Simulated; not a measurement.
**YbSe (rocksalt): zero-pressure volume and bulk modulus with revPBE + D4**

What volume and stiffness does revPBE + D4 give for YbSe (rocksalt)?

Method: DFT revPBE + D4, scalar-relativistic, plane waves, PAW.

**What was measured.**

A printed reference work, data compilation, original work of 1974 reports, for a bulk crystal of YbSe: lattice constant a 5.934 ± 0.001 Å.

How close the calculation comes is told below.

### 1 Starting point

It takes space group Fm-3m (No. 225, cubic). Conventional cell: a = 5.867 Å, b = 5.867 Å, c = 5.867 Å, α = 90.00°, β = 90.00°, γ = 90.00°. Around Yb (site symmetry m-3m) lie 6 Se at 2.93 Å. Se (site symmetry m-3m) is surrounded by 6 Yb at 2.93 Å.

As a file:

```
CELL_PARAMETERS angstrom
0.00000 2.93350 2.93350
2.93350 0.00000 2.93350
2.93350 2.93350 0.00000
ATOMIC_POSITIONS crystal
Yb 0.50000 0.50000 0.50000
Se 0.00000 0.00000 0.00000
```

At PBE, an earlier run found -0.31 GPa for this cell of 25.244 Å³/atom (8×8×8 mesh), no gap.

### 2 At the given cell

Contents of input.yaml:

```yaml
crystal:
  lattice:
    - [0.0, 2.933499761, 2.933499761]
    - [2.933499761, 0.0, 2.933499761]
    - [2.933499761, 2.933499761, 0.0]
  atoms:
    - { symbol: Yb, position: [0.5, 0.5, 0.5] }
    - { symbol: Se, position: [0.0, 0.0, 0.0] }
basis:
  ecutwfc: 420
  ecutrho_ratio: 4
kpoints:
  mp_grid: { grid: [8, 8, 8] }
hamiltonian:
  xc: revpbe
  dispersion: d4
scf:
  occupations: { method: gaussian, width: 0.05 }
output:
  forces: true
  stress: true
  eigenvalues: true
```

Started as:

```
$ dft run input.yaml --threads 4 --pin off --max-ram 6144MiB --backend cpu --events-out ev --progress --plain --runs-dir out
```

The log of the run, cut to the lines that bear on the results:

```text
Warning: RAYON_NUM_THREADS=4 ignored (pool sized by the plan → 4); use --threads N
[...]
Pseudopotentials: kind: paw
Pseudopotential: Yb, paw, valence charge 24, recommended cutoff 420 eV (normal), Yb.paw
Pseudopotential: Se, paw, valence charge 16, recommended cutoff 420 eV (normal), Se.paw
Functional definition: revPBE
[...]
Crystal: 2 atoms, lattice volume = 50.488 Å³
Basis set: ecut = 420 eV, 965 PW (Γ), exchange–correlation on 60×60×60 points (8 copies of the dense FFT grid, shifted against one another)
Bands: 24, of which v1, the nominal top of the filled ones, is band 20 counted from 1 (19 counted from 0)
Symmetry: 48 space group operations
Space group: Fm-3m (ITA 225), of the structure as read, at distance tolerance 3.7e-5 Å
k-points: 29 of 512
[...]
SCF iter   1: F=—  HF=-19281.867978 eV  |F-HF|=—  |Δ(HF+E_count)|=         —  Δρ=1.33e-2  dr2=7.62e-2  ethr=1.77e-3  ⟨swp⟩=5.6  Hψ=3004  notcnv=0
[...]
SCF iter   9: F=-19281.851114 eV  HF=-19281.851114 eV  |F-HF|=2.58e-9  |Δ(HF+E_count)|=   6.03e-8  Δρ=7.74e-7  dr2=1.34e-10  ethr=2.50e-10  ⟨swp⟩=4.0  Hψ=3193  notcnv=0
[...]
SCF converged after 9 iterations
Free energy (F): -19281.851114 eV
[...]
E sigma→0 (E₀):  -19281.850436 eV
Entropy (-TS):   -0.001356 eV (-0.678 meV/atom)
Fermi energy:    12.727704 eV
[...]
--- Forces (eV/Å), atoms counted from 1 ---
  atom   1  Yb     0.00000000    -0.00000000    -0.00000000
  atom   2  Se    -0.00000000     0.00000000    -0.00000000
[...]
--- Stress (GPa, compression-positive) ---
       -2.167803       0.000000       0.000000
       -0.000000      -2.167803       0.000000
        0.000000      -0.000000      -2.167803
  P = ⅓ Tr σ = -2.1678 GPa (-21.678 kbar)
--- Band table (eV; the first three rows and the last of 29) ---
  k-point 0: bands = ["-38.8221", "-35.4213", "-35.4213", "-35.4143", "-35.4143", "-35.4143", "-11.2158", "-11.2158", "-11.2158", "-1.4992", "10.2750", "10.2750", "10.2750", "12.4562", "12.5434", "12.5434", "12.5434", "12.7912", "12.7912", "12.7912", "13.5447", "14.4074", "14.4074", "14.4074"]
[...]
```

Wall time 1.1 s (4 threads of Arm Neoverse V1, shared host); peak memory 0.37 GiB.

Read off: volume 25.244 Å³/atom, pressure -2.17 GPa, a metal on this mesh.

### 3 Stepping to 24.879 Å³/atom

Changes to input.yaml since step 2:

```diff
@@ -2,5 +2,5 @@
   lattice:
-    - [0.0, 2.933499761, 2.933499761]
-    - [2.933499761, 0.0, 2.933499761]
-    - [2.933499761, 2.933499761, 0.0]
+    - [0.0, 2.9192994686, 2.9192994686]
+    - [2.9192994686, 0.0, 2.9192994686]
+    - [2.9192994686, 2.9192994686, 0.0]
   atoms:
```

Started as:

```
$ dft run input.yaml --threads 4 --pin off --max-ram 6144MiB --backend cpu --events-out ev --progress --plain --runs-dir out
```

The log of the run, cut to the lines that bear on the results:

```text
Warning: RAYON_NUM_THREADS=4 ignored (pool sized by the plan → 4); use --threads N
[...]
[... 4 set-up lines as earlier in the session ...]
[...]
Crystal: 2 atoms, lattice volume = 49.758 Å³
Basis set: ecut = 420 eV, 941 PW (Γ), exchange–correlation on 60×60×60 points (8 copies of the dense FFT grid, shifted against one another)
Bands: 24, of which v1, the nominal top of the filled ones, is band 20 counted from 1 (19 counted from 0)
[... 2 set-up lines as earlier in the session ...]
k-points: 29 of 512
[...]
SCF iter   1: F=—  HF=-19281.874583 eV  |F-HF|=—  |Δ(HF+E_count)|=         —  Δρ=1.25e-2  dr2=6.59e-2  ethr=1.77e-3  ⟨swp⟩=5.3  Hψ=2959  notcnv=0
[...]
SCF iter   7: F=-19281.859521 eV  HF=-19281.859521 eV  |F-HF|=3.91e-8  |Δ(HF+E_count)|=   5.22e-7  Δρ=5.54e-6  dr2=2.23e-8  ethr=2.50e-10  ⟨swp⟩=5.7  Hψ=4203  notcnv=0
[...]
SCF converged after 7 iterations
Free energy (F): -19281.859521 eV
[...]
E sigma→0 (E₀):  -19281.858871 eV
Entropy (-TS):   -0.001299 eV (-0.650 meV/atom)
Fermi energy:    12.932408 eV
[...]
--- Forces (eV/Å), atoms counted from 1 ---
  atom   1  Yb     0.00000000    -0.00000000    -0.00000000
  atom   2  Se    -0.00000000     0.00000000    -0.00000000
[...]
--- Stress (GPa, compression-positive) ---
       -1.509466      -0.000000      -0.000000
       -0.000000      -1.509466      -0.000000
       -0.000000       0.000000      -1.509466
  P = ⅓ Tr σ = -1.5095 GPa (-15.095 kbar)
--- Band table (eV; the first three rows and the last of 29) ---
  k-point 0: bands = ["-38.6035", "-35.2182", "-35.2182", "-35.2109", "-35.2109", "-35.2109", "-10.9934", "-10.9934", "-10.9934", "-1.3372", "10.4842", "10.4842", "10.4842", "12.6532", "12.7428", "12.7428", "12.7428", "13.0024", "13.0024", "13.0024", "13.8420", "14.6020", "14.6020", "14.6020"]
[...]
```

It took 0.94 s on 4 threads of Arm Neoverse V1, shared host; peak memory 0.36 GiB.

In short: volume 24.879 Å³/atom, pressure -1.51 GPa, metallic.

### 4 Stepping to 24.140 Å³/atom

Changes to input.yaml since step 3:

```diff
@@ -2,5 +2,5 @@
   lattice:
-    - [0.0, 2.9192994686, 2.9192994686]
-    - [2.9192994686, 0.0, 2.9192994686]
-    - [2.9192994686, 2.9192994686, 0.0]
+    - [0.0, 2.8900929495, 2.8900929495]
+    - [2.8900929495, 0.0, 2.8900929495]
+    - [2.8900929495, 2.8900929495, 0.0]
   atoms:
```

Started as:

```
$ dft run input.yaml --threads 4 --pin off --max-ram 6144MiB --backend cpu --events-out ev --progress --plain --runs-dir out
```

The log of the run, cut to the lines that bear on the results:

```text
Warning: RAYON_NUM_THREADS=4 ignored (pool sized by the plan → 4); use --threads N
[...]
[... 4 set-up lines as earlier in the session ...]
[...]
Crystal: 2 atoms, lattice volume = 48.280 Å³
Basis set: ecut = 420 eV, 941 PW (Γ), exchange–correlation on 60×60×60 points (8 copies of the dense FFT grid, shifted against one another)
Bands: 24, of which v1, the nominal top of the filled ones, is band 20 counted from 1 (19 counted from 0)
[... 1 set-up line as earlier in the session ...]
Space group: Fm-3m (ITA 225), of the structure as read, at distance tolerance 3.6e-5 Å
k-points: 29 of 512
[...]
SCF iter   1: F=—  HF=-19281.879187 eV  |F-HF|=—  |Δ(HF+E_count)|=         —  Δρ=1.10e-2  dr2=4.98e-2  ethr=1.77e-3  ⟨swp⟩=5.1  Hψ=2928  notcnv=0
[...]
SCF iter   7: F=-19281.866627 eV  HF=-19281.866627 eV  |F-HF|=8.05e-9  |Δ(HF+E_count)|=   1.02e-8  Δρ=4.51e-6  dr2=9.14e-9  ethr=4.89e-11  ⟨swp⟩=5.2  Hψ=2984  notcnv=0
[...]
SCF converged after 7 iterations
Free energy (F): -19281.866627 eV
[...]
E sigma→0 (E₀):  -19281.866018 eV
Entropy (-TS):   -0.001218 eV (-0.609 meV/atom)
Fermi energy:    13.367042 eV
[...]
--- Forces (eV/Å), atoms counted from 1 ---
  atom   1  Yb     0.00000000    -0.00000000     0.00000000
  atom   2  Se    -0.00000000     0.00000000    -0.00000000
[...]
--- Stress (GPa, compression-positive) ---
        0.009880      -0.000000      -0.000000
        0.000000       0.009880       0.000000
        0.000000       0.000000       0.009880
  P = ⅓ Tr σ = 0.0099 GPa (0.099 kbar)
--- Band table (eV; the first three rows and the last of 29) ---
  k-point 0: bands = ["-38.1414", "-34.7884", "-34.7884", "-34.7804", "-34.7804", "-34.7804", "-10.5238", "-10.5238", "-10.5238", "-0.9944", "10.9270", "10.9270", "10.9270", "13.0691", "13.1644", "13.1644", "13.1644", "13.4506", "13.4506", "13.4506", "14.4744", "15.0129", "15.0129", "15.0129"]
[...]
```

Run time: 0.99 s. Hardware: 4 threads of Arm Neoverse V1, shared host; peak memory 0.36 GiB.

In short: volume 24.140 Å³/atom, pressure 0.01 GPa, a metal on this mesh.

### 5 Volume × 0.98 of the new zero

Changes to input.yaml since step 4:

```diff
@@ -2,5 +2,5 @@
   lattice:
-    - [0.0, 2.8900929495, 2.8900929495]
-    - [2.8900929495, 0.0, 2.8900929495]
-    - [2.8900929495, 2.8900929495, 0.0]
+    - [0.0, 2.8706957681, 2.8706957681]
+    - [2.8706957681, 0.0, 2.8706957681]
+    - [2.8706957681, 2.8706957681, 0.0]
   atoms:
```

Started as:

```
$ dft run input.yaml --threads 4 --pin off --max-ram 6144MiB --backend cpu --events-out ev --progress --plain --runs-dir out
```

The log of the run, cut to the lines that bear on the results:

```text
Warning: RAYON_NUM_THREADS=4 ignored (pool sized by the plan → 4); use --threads N
[...]
[... 4 set-up lines as earlier in the session ...]
[...]
Crystal: 2 atoms, lattice volume = 47.314 Å³
Basis set: ecut = 420 eV, 941 PW (Γ), exchange–correlation on 60×60×60 points (8 copies of the dense FFT grid, shifted against one another)
Bands: 24, of which v1, the nominal top of the filled ones, is band 20 counted from 1 (19 counted from 0)
[... 2 set-up lines as earlier in the session ...]
k-points: 29 of 512
[...]
SCF iter   1: F=—  HF=-19281.874783 eV  |F-HF|=—  |Δ(HF+E_count)|=         —  Δρ=1.06e-2  dr2=4.48e-2  ethr=1.77e-3  ⟨swp⟩=5.1  Hψ=2981  notcnv=0
[...]
SCF iter   7: F=-19281.863188 eV  HF=-19281.863188 eV  |F-HF|=4.20e-9  |Δ(HF+E_count)|=   3.97e-8  Δρ=2.14e-6  dr2=1.58e-9  ethr=1.41e-10  ⟨swp⟩=5.2  Hψ=3063  notcnv=0
[...]
SCF converged after 7 iterations
Free energy (F): -19281.863188 eV
[...]
E sigma→0 (E₀):  -19281.862599 eV
Entropy (-TS):   -0.001179 eV (-0.590 meV/atom)
Fermi energy:    13.664963 eV
[...]
--- Forces (eV/Å), atoms counted from 1 ---
  atom   1  Yb     0.00000000    -0.00000000     0.00000000
  atom   2  Se    -0.00000000     0.00000000     0.00000000
[...]
--- Stress (GPa, compression-positive) ---
        1.149568       0.000000       0.000000
        0.000000       1.149568      -0.000000
        0.000000       0.000000       1.149568
  P = ⅓ Tr σ = 1.1496 GPa (11.496 kbar)
--- Band table (eV; the first three rows and the last of 29) ---
  k-point 0: bands = ["-37.8258", "-34.4933", "-34.4933", "-34.4848", "-34.4848", "-34.4848", "-10.2030", "-10.2030", "-10.2030", "-0.7592", "11.2309", "11.2309", "11.2309", "13.3534", "13.4527", "13.4527", "13.4527", "13.7584", "13.7584", "13.7584", "14.9105", "15.2941", "15.2941", "15.2941"]
[...]
```

Wall time 0.97 s (4 threads of Arm Neoverse V1, shared host); peak memory 0.36 GiB.

Read off: volume 23.657 Å³/atom, pressure 1.15 GPa, no gap.

### 6 Volume × 1.02 of the new zero

Changes to input.yaml since step 5:

```diff
@@ -2,5 +2,5 @@
   lattice:
-    - [0.0, 2.8706957681, 2.8706957681]
-    - [2.8706957681, 0.0, 2.8706957681]
-    - [2.8706957681, 2.8706957681, 0.0]
+    - [0.0, 2.9092331957, 2.9092331957]
+    - [2.9092331957, 0.0, 2.9092331957]
+    - [2.9092331957, 2.9092331957, 0.0]
   atoms:
```

Started as:

```
$ dft run input.yaml --threads 4 --pin off --max-ram 6144MiB --backend cpu --events-out ev --progress --plain --runs-dir out
```

The log of the run, cut to the lines that bear on the results:

```text
Warning: RAYON_NUM_THREADS=4 ignored (pool sized by the plan → 4); use --threads N
[...]
[... 4 set-up lines as earlier in the session ...]
[...]
Crystal: 2 atoms, lattice volume = 49.245 Å³
Basis set: ecut = 420 eV, 941 PW (Γ), exchange–correlation on 60×60×60 points (8 copies of the dense FFT grid, shifted against one another)
Bands: 24, of which v1, the nominal top of the filled ones, is band 20 counted from 1 (19 counted from 0)
[... 2 set-up lines as earlier in the session ...]
k-points: 29 of 512
[...]
SCF iter   1: F=—  HF=-19281.877494 eV  |F-HF|=—  |Δ(HF+E_count)|=         —  Δρ=1.18e-2  dr2=5.89e-2  ethr=1.77e-3  ⟨swp⟩=5.3  Hψ=2956  notcnv=0
[...]
SCF iter   8: F=-19281.863545 eV  HF=-19281.863545 eV  |F-HF|=2.85e-8  |Δ(HF+E_count)|=   2.05e-7  Δρ=2.84e-6  dr2=4.68e-9  ethr=2.50e-10  ⟨swp⟩=6.9  Hψ=3768  notcnv=0
[...]
SCF converged after 8 iterations
Free energy (F): -19281.863545 eV
[...]
E sigma→0 (E₀):  -19281.862912 eV
Entropy (-TS):   -0.001266 eV (-0.633 meV/atom)
Fermi energy:    13.080357 eV
[...]
--- Forces (eV/Å), atoms counted from 1 ---
  atom   1  Yb     0.00000000    -0.00000000    -0.00000000
  atom   2  Se    -0.00000000    -0.00000000     0.00000000
[...]
--- Stress (GPa, compression-positive) ---
       -1.011630      -0.000000      -0.000000
        0.000000      -1.011630       0.000000
       -0.000000      -0.000000      -1.011630
  P = ⅓ Tr σ = -1.0116 GPa (-10.116 kbar)
--- Band table (eV; the first three rows and the last of 29) ---
  k-point 0: bands = ["-38.4460", "-35.0721", "-35.0721", "-35.0645", "-35.0645", "-35.0645", "-10.8333", "-10.8333", "-10.8333", "-1.2206", "10.6349", "10.6349", "10.6349", "12.7950", "12.8865", "12.8865", "12.8865", "13.1549", "13.1549", "13.1549", "14.0568", "14.7420", "14.7420", "14.7420"]
[...]
```

It took 0.96 s on 4 threads of Arm Neoverse V1, shared host; peak memory 0.37 GiB.

Result: volume 24.623 Å³/atom, pressure -1.01 GPa, metallic.

### 7 Volume × 0.96 of the new zero

Changes to input.yaml since step 6:

```diff
@@ -2,5 +2,5 @@
   lattice:
-    - [0.0, 2.9092331957, 2.9092331957]
-    - [2.9092331957, 0.0, 2.9092331957]
-    - [2.9092331957, 2.9092331957, 0.0]
+    - [0.0, 2.8510328512, 2.8510328512]
+    - [2.8510328512, 0.0, 2.8510328512]
+    - [2.8510328512, 2.8510328512, 0.0]
   atoms:
```

Started as:

```
$ dft run input.yaml --threads 4 --pin off --max-ram 6144MiB --backend cpu --events-out ev --progress --plain --runs-dir out
```

The log of the run, cut to the lines that bear on the results:

```text
Warning: RAYON_NUM_THREADS=4 ignored (pool sized by the plan → 4); use --threads N
[...]
[... 4 set-up lines as earlier in the session ...]
[...]
Crystal: 2 atoms, lattice volume = 46.349 Å³
Basis set: ecut = 420 eV, 893 PW (Γ), exchange–correlation on 54×54×54 points (8 copies of the dense FFT grid, shifted against one another)
Bands: 24, of which v1, the nominal top of the filled ones, is band 20 counted from 1 (19 counted from 0)
[... 2 set-up lines as earlier in the session ...]
k-points: 29 of 512
[...]
SCF iter   1: F=—  HF=-19281.863016 eV  |F-HF|=—  |Δ(HF+E_count)|=         —  Δρ=1.03e-2  dr2=4.14e-2  ethr=1.77e-3  ⟨swp⟩=5.2  Hψ=2963  notcnv=0
[...]
SCF iter   7: F=-19281.852498 eV  HF=-19281.852498 eV  |F-HF|=4.29e-9  |Δ(HF+E_count)|=   2.83e-8  Δρ=9.27e-7  dr2=6.85e-10  ethr=1.39e-10  ⟨swp⟩=5.2  Hψ=3057  notcnv=0
[...]
SCF converged after 7 iterations
Free energy (F): -19281.852498 eV
[...]
E sigma→0 (E₀):  -19281.851925 eV
Entropy (-TS):   -0.001145 eV (-0.573 meV/atom)
Fermi energy:    13.974696 eV
[...]
--- Forces (eV/Å), atoms counted from 1 ---
  atom   1  Yb     0.00000000    -0.00000000    -0.00000000
  atom   2  Se    -0.00000000     0.00000000     0.00000000
[...]
--- Stress (GPa, compression-positive) ---
        2.422401      -0.000000       0.000000
       -0.000000       2.422401       0.000000
       -0.000000      -0.000000       2.422401
  P = ⅓ Tr σ = 2.4224 GPa (24.224 kbar)
--- Band table (eV; the first three rows and the last of 29) ---
  k-point 0: bands = ["-37.4983", "-34.1860", "-34.1860", "-34.1770", "-34.1770", "-34.1770", "-9.8704", "-9.8704", "-9.8704", "-0.5144", "11.5469", "11.5469", "11.5469", "13.6482", "13.7519", "13.7519", "13.7519", "14.0790", "14.0790", "14.0790", "15.3661", "15.5859", "15.5859", "15.5859"]
[...]
```

Run time: 0.96 s. Hardware: 4 threads of Arm Neoverse V1, shared host; peak memory 0.36 GiB.

Result: volume 23.174 Å³/atom, pressure 2.42 GPa, a metal on this mesh.

### 8 Volume × 1.04 of the new zero

Changes to input.yaml since step 7:

```diff
@@ -2,5 +2,5 @@
   lattice:
-    - [0.0, 2.8510328512, 2.8510328512]
-    - [2.8510328512, 0.0, 2.8510328512]
-    - [2.8510328512, 2.8510328512, 0.0]
+    - [0.0, 2.9281248497, 2.9281248497]
+    - [2.9281248497, 0.0, 2.9281248497]
+    - [2.9281248497, 2.9281248497, 0.0]
   atoms:
```

Started as:

```
$ dft run input.yaml --threads 4 --pin off --max-ram 6144MiB --backend cpu --events-out ev --progress --plain --runs-dir out
```

The log of the run, cut to the lines that bear on the results:

```text
Warning: RAYON_NUM_THREADS=4 ignored (pool sized by the plan → 4); use --threads N
[...]
[... 4 set-up lines as earlier in the session ...]
[...]
Crystal: 2 atoms, lattice volume = 50.211 Å³
Basis set: ecut = 420 eV, 941 PW (Γ), exchange–correlation on 60×60×60 points (8 copies of the dense FFT grid, shifted against one another)
Bands: 24, of which v1, the nominal top of the filled ones, is band 20 counted from 1 (19 counted from 0)
[... 2 set-up lines as earlier in the session ...]
k-points: 29 of 512
[...]
SCF iter   1: F=—  HF=-19281.870851 eV  |F-HF|=—  |Δ(HF+E_count)|=         —  Δρ=1.30e-2  dr2=7.23e-2  ethr=1.77e-3  ⟨swp⟩=5.4  Hψ=3012  notcnv=0
[...]
SCF iter   8: F=-19281.854662 eV  HF=-19281.854662 eV  |F-HF|=4.85e-9  |Δ(HF+E_count)|=   1.58e-8  Δρ=1.24e-6  dr2=8.43e-10  ethr=2.54e-12  ⟨swp⟩=4.8  Hψ=2684  notcnv=0
[...]
SCF converged after 8 iterations
Free energy (F): -19281.854662 eV
[...]
E sigma→0 (E₀):  -19281.853995 eV
Entropy (-TS):   -0.001333 eV (-0.667 meV/atom)
Fermi energy:    12.804651 eV
[...]
--- Forces (eV/Å), atoms counted from 1 ---
  atom   1  Yb     0.00000000    -0.00000000    -0.00000000
  atom   2  Se    -0.00000000    -0.00000000     0.00000000
[...]
--- Stress (GPa, compression-positive) ---
       -1.924627      -0.000000       0.000000
       -0.000000      -1.924627      -0.000000
        0.000000       0.000000      -1.924627
  P = ⅓ Tr σ = -1.9246 GPa (-19.246 kbar)
--- Band table (eV; the first three rows and the last of 29) ---
  k-point 0: bands = ["-38.7397", "-35.3449", "-35.3449", "-35.3378", "-35.3378", "-35.3378", "-11.1320", "-11.1320", "-11.1320", "-1.4382", "10.3537", "10.3537", "10.3537", "12.5304", "12.6184", "12.6184", "12.6184", "12.8707", "12.8707", "12.8707", "13.6565", "14.4807", "14.4807", "14.4807"]
[...]
```

Run time: 1.1 s. Hardware: 4 threads of Arm Neoverse V1, shared host; peak memory 0.37 GiB.

This gives: volume 25.105 Å³/atom, pressure -1.92 GPa, a metal on this mesh.

### 9 Energy and pressure against volume

Energies have the smearing extrapolated to zero and count from the lowest point.

```csv
volume (Å³/atom),energy (meV/atom),pressure (GPa)
23.174,7.05,2.42
23.657,1.71,1.15
24.140,0.00,0.01
24.623,1.55,-1.01
25.105,6.01,-1.92
```

volume (Å³/atom), energy (meV/atom) and a bar:
```
    23.17        7.0 ##############################
    23.66        1.7 #######
    24.14        0.0 
    24.62        1.6 #######
    25.11        6.0 ##########################
```

### 10 Results

```
         quantity           value
               V0  24.143 Å³/atom
               B0          54 GPa
  gap on the mesh    none (metal)
dispersion energy   -526 meV/atom
      time in all             7 s
```

revPBE + D4 puts the minimum at 24.14 Å³/atom, -4.4 % from the cell given, which stood at -0.3 GPa under PBE, with a bulk modulus of 54 GPa. Against the measured lattice constant a of YbSe, 5.934 Å (a printed reference work, data compilation, original work of 1974), the calculated 5.780 Å is off by -2.6 %. The calculation is for 0 K without zero-point motion. The PAW datasets were made for PBE. Spin polarisation wasn't allowed in this run. Without a U the filled Yb 4f bands lie too high, so the metal holds for this level alone. Spin–orbit coupling is left out, though the cell holds Yb; it splits the 4f levels.
